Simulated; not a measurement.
What a trial cell of Sb₃As relaxes into

Method: DFT PBE, scalar-relativistic, plane waves, PAW. Cutoff 420 eV, Γ-centred k mesh, Gaussian smearing, no spin polarisation in the final step.

The start puts Sb₃As on the Na3As structure type (P6_3/mmc, No. 194), with Sb in place of Na, at a guessed volume.

```
CELL_PARAMETERS angstrom
5.42536 0.00000 0.00000
-2.71268 4.69850 0.00000
0.00000 0.00000 9.47823
ATOMIC_POSITIONS crystal
Sb 0.00000 0.00000 0.25000
Sb 0.00000 0.00000 0.75000
Sb 0.33333 0.66667 0.58330
Sb 0.66667 0.33333 0.08330
Sb 0.33333 0.66667 0.91670
Sb 0.66667 0.33333 0.41670
As 0.33333 0.66667 0.25000
As 0.66667 0.33333 0.75000
```

Cell and atoms relax at zero pressure; the relaxation can't lower the symmetry of the start. After a coarse first stage the cell is made exact in the group found at 0.06 Å.

The zero of energy is the elements' standard structures at the same level; no fitted shifts are applied.

Q: Describe the relaxed structure.

A: It keeps P6_3/mmc (No. 194). The result has the Na3As structure. Conventional cell: a = 5.000 Å, c = 10.095 Å. Sb on Wyckoff site b (2 atoms of the primitive cell) is coordinated by 3 As at 2.89 Å; around Sb on Wyckoff site f (4 atoms of the primitive cell) lie 1 As at 3.01 Å and 3 Sb at 3.04 Å; As has 5 Sb at 2.89–3.01 Å and 6 Sb at 3.54 Å.

```
Sb As
1.0
     4.99978    0.00000    0.00000
    -2.49989    4.32993    0.00000
     0.00000    0.00000   10.09529
Sb As
6 2
Direct
  0.00000 0.00000 0.25000
  0.00000 0.00000 0.75000
  0.33333 0.66667 0.54771
  0.66667 0.33333 0.04771
  0.33333 0.66667 0.95229
  0.66667 0.33333 0.45229
  0.33333 0.66667 0.25000
  0.66667 0.33333 0.75000
```

Q: What are its volume, energy, density and gap?

A: The volume per atom is 27.32 Å³ and the density is 6.69 g/cm³. The energy over the elements is 0.29 eV/atom and the gap on the 12×12×4 mesh is 0 eV (a metal).

The final run used a 12×12×4 mesh on its 8-atom cell and 0.10 eV smearing. For metals, differences of a few meV/atom aren't resolved. Spin–orbit coupling is left out. A structure relaxed within its symmetry needn't be a true minimum.

Cost: 3 runs of about 5.7 core-minutes in all, on Intel Xeon 6975P-C (Granite Rapids) (shared hosts).